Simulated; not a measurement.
**Two states of Sr$_{2}$NiMoO$_{6}$**

```
CELL_PARAMETERS angstrom
5.47049 0.00000 0.00000
-0.10167 -5.34386 0.00000
0.00000 0.00000 14.37552
ATOMIC_POSITIONS crystal
O 0.64238 0.65510 0.07529
O 0.12727 0.08686 0.05980
Ni 0.12056 0.11056 0.19800
Mo 0.61587 0.61488 0.19992
Sr 0.61269 0.14706 0.07306
Sr 0.14316 0.62912 0.04961
O 0.92844 0.82832 0.19883
O 0.40792 0.92602 0.22076
O 0.39787 0.37572 0.18648
O 0.88291 0.34223 0.20275
```

Single point with r2SCAN. Cutoff 500 eV, PAW datasets, 4×4×1 (shifted by 0.5, 0.5, 0 steps) k mesh, methfessel-paxton filling (width 0.1064 eV).

State A: no moments (no spin polarisation). State B: Ni3 up (collinear spin).

Problem. Which state is lower, and how do they differ?

Solution. State B is lower by 69.0 meV an atom at zero smearing.

| state | free energy (meV/atom) | largest moment in a small sphere (μB) | net moment (μB/cell) | gap on mesh (eV) | pressure (GPa) | largest force (eV/Å) |
| --- | --- | --- | --- | --- | --- | --- |
| A | 69.0 | 0.00 | 0.00 | metal | -2.1 | 5.83 |
| B | 0.0 | 1.37 | 2.00 | 0.45 | -1.5 | 7.00 |

Origin: a slab in vacuum, so it need not be a known compound. Caveats: the exchange-correlation potential is rough where the density is thin; an odd or shifted mesh can miss the band edges, so this level's true gap may be smaller; atoms or cell far from equilibrium; gaps of Fe, Co and Ni magnets come out low on these datasets; stress is the mean over slab and vacuum; correlation that this level lacks may open a gap in such a compound.

Of two timed runs behind this (inputs of 10 atoms), the shorter needed 83 s of wall time and the longer 2.6 min, on 2 threads (processor not recorded). The program was a development build.
